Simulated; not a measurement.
# Levels of theory for Al3GaN4 (ordering on zincblende)

All numbers come from a PAW code. The cell comes from a prototype generator: it can be a known phase or a hypothetical one. No magnetic order is allowed.

The cell is Al3GaN4, ordered on the zincblende lattice (R3m) with 8 atoms a cell; cell and atoms were relaxed with r2SCAN. The symmetry is R3m (No. 160, trigonal); a = 3.113 Å, c = 30.504 Å in the conventional setting, 10.66 Å³ an atom. Al is surrounded by 4 N at 1.88–1.90 Å; Al is surrounded by 4 N at 1.89–1.90 Å; Ga is surrounded by 4 N at 1.93–1.96 Å; N is surrounded by 4 Al at 1.89–1.90 Å; N is surrounded by 3 Al at 1.90 Å and 1 Ga at 1.96 Å; N is surrounded by 1 Al at 1.88 Å and 3 Ga at 1.93 Å.

Relaxed lattice by functional, symmetry kept:
```
functional    k mesh  a (Å)   c (Å)  volume (Å³/atom)
       PBE  10×10×10  3.139  30.762             10.94
    r2SCAN     8×8×8  3.113  30.504             10.66
```

On this one geometry the levels give:
```tsv
level	k mesh	gap (eV)	kind	edges	least direct gap (eV)	rough cost
PBE	10×10×10	3.01	indirect	Γ → F	3.14	30 core-seconds
PBE+SOC	10×10×10	3.00	indirect	Γ → F	3.13	3 core-minutes
r2SCAN	10×10×10	3.55	indirect	Γ → F	3.68	80 core-seconds
HSE06	6×6×6	4.17	indirect	Γ → F	4.45	10 core-minutes
PBE0	6×6×6	4.90	indirect	Γ → F	5.17	10 core-minutes
```
PBE: smearing of 0.02 eV; the others have fixed occupations.
Wave cutoffs: 420 eV, 500 eV (r2SCAN).
Costs come from shared machines and give only the order; PBE's includes the band path. The runs had 4 threads of Arm Neoverse V2, on a shared host.

HSE06 gives an indirect gap of 4.17 eV, from Γ to F; the least direct gap is 4.45 eV at Γ. Spin-orbit coupling changes the PBE gap by -0.006 eV, to 3.00 eV.

r2SCAN covers 47 % of the step from PBE to HSE06, while HSE06 needs about 8 times r2SCAN's rough cost (on a coarser mesh). Spin-orbit coupling moves the least or the direct gap by up to 0.01 eV, so it can be left out where a tenth of an eV counts. All these functionals give a gap of the same kind, indirect.

Only the levels marked +SOC include spin-orbit coupling.
